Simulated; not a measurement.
# RuAuCl₄: competing structures

Theory: DFT PBE, scalar-relativistic, plane waves, PAW. All cells share a 420 eV cutoff and Γ-centred k meshes spaced at most about 0.3 Å⁻¹ (about 0.25 or finer for metals, 2π included). Spin is collinear.

Energies over the elements count from the elements' standard structures at the same level (Cl₂ as a molecule), with no fitted energy shifts.

All energies are static (0 K, no zero-point motion). Larger cells and other orderings weren't all tried, so the list isn't exhaustive. Weakly bound directions are ill-defined at this level, which has no dispersion term (P-1, Cmmm at 26.0 Å³/atom, P-3m1, Cmmm at 37.8 Å³/atom), and this can change margins and order among such cells. Spin–orbit coupling, which can matter for Au, is left out. The magnetic state reached may not be the lowest.

Invented guesses were relaxed alike, and ends that match in structure, energy and magnetic state were merged. ΔE counts from the first row. Coordination counts Cl atoms around Au and Ru (those within 1.25 times the shortest such distance or 1.15 times the sum of covalent radii; a plus sign parts nearer from farther groups). The ends were matched against large subsets of the Crystallography Open Database and the Materials Project, so a missing match doesn't prove that a structure is unreported.

| # | reached from | type and space group | atoms | Å³/atom | coordination | ΔE (meV/atom) | gap on mesh (eV) | moments | in databases |
| --- | --- | --- | --- | --- | --- | --- | --- | --- | --- |
| 1 | a relaxed cell, shaken at random and relaxed again | P-1 (No. 2) | 6 | 29.6 | Ru 6, Au 2 | 0 | 0.00 | parallel, 0.6 μB | no match |
| 2 | NbMoO4 type (Cmmm) | Cmmm (No. 65) | 12 | 26.0 | Ru 6, Au 4 | 106 | 0.00 | opposed, 0.4 μB | no match |
| 3 | Ru/Au ordered on a cell of TiBr2 | P-3m1 (No. 164) | 6 | 24.5 | Ru 6, Au 6 | 265 | 0.00 | parallel, 0.4 μB | no match |
| 4 | random cell | Cmmm (No. 65) | 6 | 37.8 | Ru 4, Au 4 | 280 | 0.00 | parallel, 1.6 μB | no match |
| 5 | random cell | P-43m (No. 215) | 6 | 28.6 | Ru 4, Au 4 | 401 | 0.00 | parallel, 0.4 μB | no match |
| 6 | Ru/Au/vacancy ordered on a cell of W3N4 | P4/mmm (No. 123) | 6 | 22.3 | Ru 2+4, Au 2+4 | 415 | 0.00 | parallel, 1.6 μB | no match |

The lowest: Space group P-1 (No. 2), triclinic, a = 3.571 Å, b = 7.465 Å, c = 7.731 Å, α = 117.1°, β = 90.3°, γ = 103.1°. Ru has 6 Cl at 2.37–2.38 Å; Au has 2 Cl at 2.30 Å; around Cl on its first site lie 1 Au at 2.30 Å and 1 Ru at 2.37 Å; around Cl on its second site lie 2 Ru at 2.38 Å. Its energy over the elements is −0.44 eV/atom. Whether it is stable depends on the other phases of the system, which aren't compared here. An observed structure of this formula, if there is one, may be missing.

```cif
data_structure
_symmetry_space_group_name_H-M 'P-1'
_symmetry_Int_Tables_number 2
_cell_length_a 3.5711
_cell_length_b 7.4646
_cell_length_c 7.7314
_cell_angle_alpha 117.074
_cell_angle_beta 90.273
_cell_angle_gamma 103.079
_cell_volume 177.36
loop_
_atom_site_label
_atom_site_type_symbol
_atom_site_symmetry_multiplicity
_atom_site_Wyckoff_symbol
_atom_site_fract_x
_atom_site_fract_y
_atom_site_fract_z
_atom_site_occupancy
Ru1 Ru 1 b 0.00000 0.00000 0.50000 1
Au1 Au 1 a 0.00000 0.00000 0.00000 1
Cl1 Cl 2 i 0.90575 0.79679 0.66634 1
Cl2 Cl 2 i 0.39994 0.79242 0.30094 1
```

The second: Space group Cmmm (No. 65), orthorhombic, a = 8.108 Å, b = 10.421 Å, c = 3.699 Å. Around Ru lie 6 Cl at 2.36–2.41 Å; Au has 4 Cl at 2.51 Å; Cl on a site of symmetry 2mm has 1 Ru at 2.36 Å and 2 Au at 2.51 Å; around Cl on a site of symmetry m2m lie 2 Ru at 2.41 Å. Counting Cl atoms around Au and Ru, the first has Ru 6, Au 2 and the second has Ru 6, Au 4. Cells relaxed within their symmetry can be saddle points.

```
Ru Au Cl
1.0
     6.60180    0.00000    0.00000
     0.00000    3.69850    0.00000
    -3.24627    0.00000   12.79830
Ru Au Cl
2 2 8
Direct
  0.50000 0.50000 0.00000
  0.50000 0.50000 0.50000
  0.00000 0.00000 0.75000
  0.00000 0.00000 0.25000
  0.20894 0.50000 0.85447
  0.79106 0.50000 0.14553
  0.64803 0.00000 0.92599
  0.35197 0.00000 0.07401
  0.20894 0.50000 0.35447
  0.79106 0.50000 0.64553
  0.64803 0.00000 0.42599
  0.35197 0.00000 0.57401
```

Some candidate types were left out of the draw beforehand, so a known form may be missing.
